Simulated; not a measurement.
## Trial structures of Mg3Te: starts and ends

Method: DFT PBE, scalar-relativistic, plane waves, PAW. Settings: cutoff 420 eV, Γ-centred meshes spaced at most about 0.3 Å⁻¹, and about 0.25 Å⁻¹ or finer for metals (2π included), Gaussian smearing. No spin polarisation in the final relaxations.

Each guess was relaxed in cell and atoms at zero pressure, within the symmetry of its start. Temperature and zero-point effects are left out. Coordination counts Mg atoms around Te (those within 1.25 times the shortest such distance or 1.15 times the sum of covalent radii, 1.27 where that leaves under three; a plus sign parts nearer from farther groups).

```
guess    made from  start group  V start (Å³/atom)             end group  V end (Å³/atom)  coordination at the end  gap on mesh (eV)  E over the lowest end (meV/atom)
    1  random cell       P6/mmm               23.7                     ?                ?                        ?                 ?                                 ?
    2   Ca3Sn type        Pm-3m               26.7  Pm-3m (Cu3Au (L1_2))             24.6                    Te 12                 0                                 1
    3   Na3Ge type        Fm-3m               27.1   Fm-3m (BiF3 (D0_3))             25.4                   Te 8+6                 0                               127
    4   Sb3Au type        Im-3m               21.8                 Im-3m             29.0                     Te 6                 0                               245
    5   Ti3Ag type       P4/mmm               23.4                P4/mmm             24.6                    Te 12                 0                                 0
    6    Re3N type        P-6m2               17.3                 P-6m2             28.3                     Te 6                 0                                13
    7  random cell        Pm-3m               21.9     Pm-3m (anti-ReO3)             49.0                     Te 6                 0                               721
```

Guess 1 as it starts:

```
CELL_PARAMETERS angstrom
4.61573 0.00000 0.00000
-2.30786 3.99734 0.00000
0.00000 0.00000 10.27245
ATOMIC_POSITIONS crystal
Mg 0.33333 0.66667 0.13571
Mg 0.33333 0.66667 0.86429
Mg 0.66667 0.33333 0.86429
Mg 0.66667 0.33333 0.13571
Mg 0.00000 0.00000 0.00000
Mg 0.00000 0.00000 0.50000
Te 0.00000 0.00000 0.23367
Te 0.00000 0.00000 0.76633
```

Question: Predict the end of this guess and its energy over the lowest end.

Answer: It ends in space group P6/mmm (No. 191), with a = 4.992 Å, c = 12.309 Å, 33.2 Å³/atom and no gap. It lies 188 meV/atom over the lowest end, above guess 3 and below guess 4. Counting Mg atoms around Te, this end has Te 1+7 and the lowest (guess 5) has Te 12.

```cif
data_structure
_symmetry_space_group_name_H-M 'P6/mmm'
_symmetry_Int_Tables_number 191
_cell_length_a 4.9917
_cell_length_b 4.9917
_cell_length_c 12.3086
_cell_angle_alpha 90.000
_cell_angle_beta 90.000
_cell_angle_gamma 120.000
_cell_volume 265.60
loop_
_atom_site_label
_atom_site_type_symbol
_atom_site_symmetry_multiplicity
_atom_site_Wyckoff_symbol
_atom_site_fract_x
_atom_site_fract_y
_atom_site_fract_z
_atom_site_occupancy
Mg1 Mg 4 h 0.33333 0.66667 0.12717 1
Mg2 Mg 1 a 0.00000 0.00000 0.00000 1
Mg3 Mg 1 b 0.00000 0.00000 0.50000 1
Te1 Te 2 e 0.00000 0.00000 0.28081 1
```

The zero of energy is the elements' standard structures at the same level; no fitted shifts are applied.

Question: Is the lowest end bound against the elements?

Answer: Yes: its formation energy is −0.15 eV/atom. Whether it is stable depends on the other phases of the system, which aren't compared here.

The k mesh leaves some 4 meV/atom of noise in the energy of each metallic cell. These runs have no spin–orbit coupling, which can matter for Te. The reference form of Te is held partly by dispersion forces, which this level lacks. Cells relaxed within their symmetry can be saddle points. A lower structure may well exist outside this small set. Some structure types and database cells were kept out of the candidates from the start, so a known form may be missing.

The two lowest ends, guesses 5 and 2, can't be ranked: they share Te 12 coordination and 24.6 Å³/atom, and probably represent nearly the same packing. The absence of a gap throughout fits the electron count. Filling the Te p shell takes only part of the Mg valence charge, and the surplus occupies Mg-derived s–p states, so cohesion combines polar Mg–Te bonding with metallic Mg–Mg bonding. This explains the heavy penalty for the very open anti-ReO3 end, but density alone doesn't set the order. Guess 6 lies well below the denser guess 3, and guess 1 below the denser guess 4. Nor does coordination decide it, since Te 6 ends run from 13 to 721 meV/atom. Guess 6 probably does well by combining short Mg–Te bonds with Mg–Mg contacts.

The negative formation energy is weak support for a compound at this composition. MgTe is a strongly bound, charge-balanced semiconductor, so Mg3Te would probably separate into MgTe and Mg metal.

Timing: 7 of the runs behind this (PBE cell relaxation; inputs of 4 to 8 atoms) took 29 s to 7.4 min of wall time each (median 84 s), on one thread of AMD EPYC (Zen 3). Launch command: `dft run input.yaml --threads 1 --pin off --max-ram 2560MiB --backend cpu --events-out ev --progress --plain --runs-dir out`. The hosts were shared, and the program was a development build.
